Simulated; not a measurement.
# Equation of state of iron, diamond

The calculation used an electronic-structure code, DFT, PBE, plane waves (420 eV) with PAW, scalar-relativistic.

The cell is scaled uniformly from the relaxed one, with fractional coordinates and shape fixed. Energies are extrapolated to zero smearing, pressures are those at the given smearing. Magnetic state: non-magnetic.

| V (Å³/atom) | E − E₀ (meV/atom) | P (GPa) |
| --- | --- | --- |
| 12.731 | 126.4 | 26.39 |
| 13.310 | 51.6 | 15.60 |
| 13.889 | 11.7 | 6.94 |
| 14.467 | 0.0 | 0.00 |
| 15.046 | 10.8 | -5.58 |
| 15.625 | 39.6 | -10.06 |
| 16.203 | 83.0 | -13.65 |

(1) Fit a third-order Birch-Murnaghan equation.

Results:

(1) V₀ = 14.46 Å³/atom, B₀ = 156 GPa, B₀′ = 4.5.

Time and hardware: 7 timed runs behind this (PBE equation of state) took 29 to 60 s of wall time each (median 43 s), on one thread of Intel Xeon Platinum 8259CL (Skylake/Cascade Lake). Shared hosts; development build.
